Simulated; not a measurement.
## An In vacancy and an O vacancy, 6.72 Å apart on the ideal sites in bixbyite In2O3, 78 atoms, charge 0

Level of theory: DFT, PBEsol, PAW, plane waves.

Command:

```sh
dft run in.yaml --threads 8 --pin off --max-ram 118750MiB --runs-dir r --events-out ev --progress --plain --backend cuda --devices 0, --max-vram 170GiB
```

The input less its lattice and atoms (starting moments on atoms near the defect: 1 μB in all):

```yaml
crystal:
  symmetry: { detect: false }
kpoints:
  mp_grid: { grid: [1, 1, 1], shift: [0.25, 0.25, 0.25] }
hamiltonian:
  xc: pbesol
magnetization:
  spin_polarized: true
scf:
  occupations: { method: fermi_dirac, width: 0.01 }
relax:
  f_tol: 0.03
  max_steps: 80
  escape_saddle: false
  adjacent_minimum: "off"
output:
  forces: true
  eigenvalues: true
  populations: true
```

Start:

```
In O
1.0
    10.16144    0.00000    0.00000
     0.00000   10.16144    0.00000
     0.00000    0.00000   10.16144
In O
31 47
Direct
  0.24866 0.25102 0.24875
  0.46558 0.99747 0.25363
  0.03379 0.99856 0.74950
  0.25259 0.46479 0.99984
  0.75140 0.03639 0.00338
  0.99793 0.25069 0.46335
  0.00340 0.74851 0.03253
  0.03520 0.50096 0.25021
  0.25053 0.03845 0.49625
  0.50143 0.25365 0.03747
  0.75007 0.53268 0.00267
  0.25191 0.96613 0.00030
  0.49963 0.25322 0.53408
  0.53134 0.00253 0.74926
  0.96329 0.99967 0.25127
  0.75047 0.25550 0.24420
  0.74867 0.46891 0.49526
  0.24898 0.53202 0.49836
  0.00111 0.75068 0.52910
  0.00024 0.25494 0.96463
  0.25166 0.74963 0.25116
  0.50112 0.75208 0.46660
  0.24929 0.24591 0.75153
  0.46681 0.50062 0.74925
  0.74814 0.74928 0.75182
  0.25067 0.75173 0.75072
  0.74857 0.75075 0.24948
  0.75027 0.25075 0.74979
  0.96193 0.50306 0.74597
  0.75301 0.96372 0.50211
  0.50044 0.74722 0.96532
  0.39306 0.15831 0.38462
  0.60954 0.34526 0.38356
  0.10971 0.15367 0.61735
  0.38196 0.38936 0.15366
  0.38060 0.60877 0.34583
  0.61804 0.10654 0.15846
  0.15555 0.38302 0.39155
  0.34645 0.38017 0.60748
  0.15192 0.61802 0.11061
  0.11125 0.34681 0.11862
  0.11936 0.11036 0.34408
  0.34780 0.11746 0.10759
  0.60611 0.65448 0.11651
  0.39243 0.84608 0.12001
  0.84292 0.88061 0.11200
  0.65475 0.37906 0.10948
  0.65661 0.11660 0.60889
  0.84408 0.11427 0.39053
  0.37776 0.10760 0.65324
  0.88682 0.34719 0.61590
  0.88914 0.15217 0.11645
  0.88256 0.38874 0.34210
  0.88331 0.61010 0.15801
  0.10992 0.84510 0.87743
  0.11824 0.60866 0.65540
  0.11857 0.39145 0.84639
  0.10986 0.65466 0.38406
  0.61609 0.88893 0.34603
  0.11875 0.89212 0.15748
  0.34635 0.88384 0.38930
  0.15609 0.88059 0.61062
  0.34694 0.61629 0.88957
  0.38962 0.34495 0.88394
  0.60660 0.15204 0.88448
  0.15352 0.12074 0.88773
  0.89279 0.65498 0.88347
  0.88291 0.88872 0.65472
  0.65770 0.88411 0.88689
  0.61075 0.84152 0.61593
  0.38978 0.65126 0.61952
  0.89227 0.84205 0.38285
  0.62000 0.60872 0.84785
  0.61896 0.38801 0.65805
  0.38012 0.89131 0.84598
  0.84470 0.61757 0.60920
  0.65310 0.61687 0.39278
  0.84762 0.38380 0.89131
```

Steps:

```csv
step,energy less the first (eV),largest force component (eV/Å)
start,0.000,1.510
1,-2.504,0.919
2,-2.805,0.683
3,-3.095,0.121
4,-3.112,0.069
5,-3.117,0.020
```

End:

```
In O
1.0
    10.16144    0.00000    0.00000
     0.00000   10.16144    0.00000
     0.00000    0.00000   10.16144
In O
31 47
Direct
  0.25295 0.25333 0.25234
  0.46168 0.99863 0.25048
  0.04569 0.99009 0.74227
  0.25637 0.46744 0.00541
  0.73314 0.02306 0.01819
  0.99766 0.24928 0.46306
  0.99874 0.74640 0.03469
  0.03493 0.50243 0.25333
  0.25033 0.03389 0.49737
  0.50220 0.25751 0.03809
  0.74520 0.53612 0.00546
  0.24681 0.96586 0.00045
  0.49831 0.25191 0.53081
  0.53573 0.00018 0.74930
  0.96666 0.99796 0.24907
  0.74595 0.25707 0.24789
  0.74590 0.46633 0.49240
  0.25264 0.53417 0.49792
  0.99873 0.74731 0.53304
  0.00293 0.26277 0.97607
  0.25198 0.74774 0.24849
  0.50198 0.74659 0.46318
  0.24777 0.25105 0.74945
  0.46315 0.50129 0.75046
  0.74880 0.74681 0.74891
  0.25331 0.74718 0.74983
  0.74650 0.74400 0.25346
  0.73713 0.26457 0.74608
  0.96848 0.49856 0.74832
  0.74812 0.96905 0.49712
  0.50070 0.74961 0.96776
  0.38793 0.15257 0.38230
  0.62310 0.33026 0.39326
  0.10803 0.15210 0.61780
  0.37870 0.38583 0.15263
  0.37752 0.61510 0.34948
  0.61088 0.11105 0.15922
  0.15390 0.38130 0.39373
  0.34291 0.38140 0.61054
  0.15508 0.61819 0.10903
  0.10871 0.34833 0.12477
  0.11786 0.11043 0.34365
  0.34185 0.11867 0.10494
  0.62329 0.67084 0.10723
  0.38761 0.84760 0.11639
  0.84651 0.87947 0.11411
  0.67035 0.36735 0.08965
  0.65709 0.11956 0.61446
  0.84626 0.11728 0.38106
  0.38105 0.11066 0.65585
  0.88804 0.34278 0.61750
  0.88660 0.14570 0.09936
  0.88477 0.38966 0.34360
  0.88482 0.60903 0.15637
  0.11135 0.84216 0.88119
  0.11982 0.60906 0.65420
  0.12200 0.39189 0.84953
  0.10853 0.65577 0.38171
  0.61685 0.89377 0.34472
  0.11703 0.88804 0.15349
  0.34483 0.88197 0.38993
  0.15740 0.87755 0.60563
  0.34651 0.61791 0.89119
  0.39223 0.34075 0.87934
  0.62569 0.15193 0.88420
  0.12900 0.11560 0.88871
  0.88962 0.64920 0.88285
  0.88025 0.90083 0.66457
  0.65602 0.88333 0.88739
  0.61156 0.84750 0.61733
  0.39181 0.65531 0.61930
  0.88982 0.84772 0.38706
  0.61760 0.60883 0.84260
  0.61277 0.39696 0.65310
  0.38132 0.89251 0.84560
  0.84900 0.61712 0.61189
  0.66605 0.63261 0.40818
  0.85077 0.37282 0.88391
```

The calculation finished and met its thresholds.

Time: 8 s of wall time on one NVIDIA GB200 with 8 processor threads, on a host shared with other runs; peak host memory 2 GiB.

Task: How much energy did the relaxation gain, and which atom moved most?

Result: 3.12 eV in 5 steps, from a start with small random displacements; atom 47 (O) moved 0.28 Å, the median atom 0.06 Å (drift of the whole cell removed).

The moment started at 1 μB and ended at 1.0 μB; no other spin state is shown. The one k point has no symmetry partners, which can distort the end along one axis.
